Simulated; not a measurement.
A relaxed cell of La2Se3 is given with its symmetry left out. The cell was found from a structure generator's guess, not taken from experiment.

All numbers below come from an electronic-structure code, DFT PBE, scalar-relativistic, plane waves, PAW. Cutoff 420 eV, Γ-centred mesh, Gaussian smearing, no spin polarisation.

```
La Se
1.0
     5.07131    0.00000    0.00000
    -2.53566    4.39189    0.00000
     0.00000    0.00000    8.41666
La Se
2 3
Cartesian
  0.0000 0.0000 1.5131
  0.0000 0.0000 6.9035
  0.0000 2.9279 4.2083
  2.5357 1.4640 4.2083
  0.0000 0.0000 4.2083
```

Formation energies are uncorrected and refer to the elements' standard structures at the same level.

Q: What space group does it have?

A: P6/mmm (No. 191). Conventional cell: a = 5.071 Å, c = 8.417 Å. Around La lie 1 Se at 2.70 Å, 1 La at 3.03 Å and 6 Se at 3.98 Å; around Se on a site of symmetry -6m2 lie 6 Se at 2.93 Å; Se on a site of symmetry 6/mmm has 2 La at 2.70 Å and 6 Se at 2.93 Å.

Q: What is its formation energy per atom?

A: +0.16 eV/atom. A positive value: parting into the elements would lower its energy.

Q: Is it a metal?

A: Yes, bands cross the Fermi level on the 12×12×6 mesh.

The last run used a 12×12×6 mesh (in the run's order of axes) for its 5-atom cell and Gaussian smearing of 0.10 eV. The reference form of Se is held partly by dispersion forces, which this level lacks. Symmetry constrained the relaxation, so the result can be a saddle point. Another cell of La2Se3 relaxed alike, in P4mm, lies 1.85 eV/atom lower, so this cell isn't the stable form at this level.

Wall time of the runs with 5 atoms in the input, where recorded: PBE single point, 7.4 s; PBE cell relaxation (3 runs), 71 s to 2.5 min each. They ran on one thread of Intel Xeon Platinum 8488C (Sapphire Rapids). Launch command: `dft run input.yaml --threads 1 --pin off --max-ram 2560MiB --backend cpu --events-out ev --progress --plain --runs-dir out`. This isn't a like-for-like benchmark. The hosts were shared, and the program was a development build.
